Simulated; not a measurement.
This MgZr₂N₄ structure is the end of a relaxation. The cell was found from a proposed guess, not taken from experiment.

All numbers below come from DFT PBE, scalar-relativistic, plane waves, PAW. Cutoff 420 eV, Γ-centred mesh, Gaussian smearing, no spin polarisation.

```yaml
crystal:
  lattice:
    - [-3.26494, 3.26494, 3.56829]
    - [3.26494, -3.26494, 3.56829]
    - [3.26494, 3.26494, -3.56829]
  atoms:
    - { symbol: Mg, position: [0.00000, 0.00000, 0.00000] }
    - { symbol: Mg, position: [0.75000, 0.25000, 0.50000] }
    - { symbol: Zr, position: [0.87500, 0.75120, 0.37620] }
    - { symbol: Zr, position: [0.50120, 0.12500, 0.87620] }
    - { symbol: Zr, position: [0.37500, 0.49880, 0.62380] }
    - { symbol: Zr, position: [0.24880, 0.62500, 0.12380] }
    - { symbol: N, position: [0.15084, 0.74797, 0.76835] }
    - { symbol: N, position: [0.25203, 0.02037, 0.40286] }
    - { symbol: N, position: [0.77037, 0.50203, 0.90286] }
    - { symbol: N, position: [0.13249, 0.22963, 0.73165] }
    - { symbol: N, position: [0.59916, 0.86751, 0.09714] }
    - { symbol: N, position: [0.61751, 0.84916, 0.59714] }
    - { symbol: N, position: [0.49797, 0.40084, 0.26835] }
    - { symbol: N, position: [0.97963, 0.38249, 0.23165] }
```

The zero of energy is the elements' standard structures at the same level (N₂ as a molecule); no fitted shifts are applied.

(1) What space group does it have?

(2) How far does it lie from the elements in energy?

(3) Is it a metal?

## Answers

(1) I-42d (No. 122). Conventional cell: a = 6.530 Å, c = 7.137 Å. Mg is surrounded by 4 N at 2.20 Å, 4 N at 2.61 Å and 8 Zr at 3.07–3.24 Å; Zr has 8 N at 2.26–2.36 Å, 4 Mg at 3.07–3.24 Å and 4 Zr at 3.14 Å; N is surrounded by 1 Mg at 2.20 Å, 4 Zr at 2.26–2.36 Å and 1 N at 2.31 Å.

(2) −0.83 eV/atom.

(3) Yes, bands cross the Fermi level on the 8×8×8 mesh.

The last run used an 8×8×8 mesh for its 14-atom cell and Gaussian smearing of 0.10 eV. A structure relaxed within its symmetry needn't be a true minimum. Another cell of the same search, in C2/m, lies 166 meV/atom lower, so this cell isn't the stable form at this level.

Wall-clock times, where recorded: PBE single point (14 atoms), 40 s; PBE cell relaxation (3 runs, 7 to 14 atoms), 46 s to 4.5 min each. They ran on one thread of AMD EPYC 7R43 (Zen 3). Launch command: `dft run input.yaml --threads 1 --pin off --max-ram 2560MiB --backend cpu --events-out ev --progress --plain --runs-dir out`. This isn't a like-for-like benchmark. The hosts were shared, so the times are rough. The program was a development build.
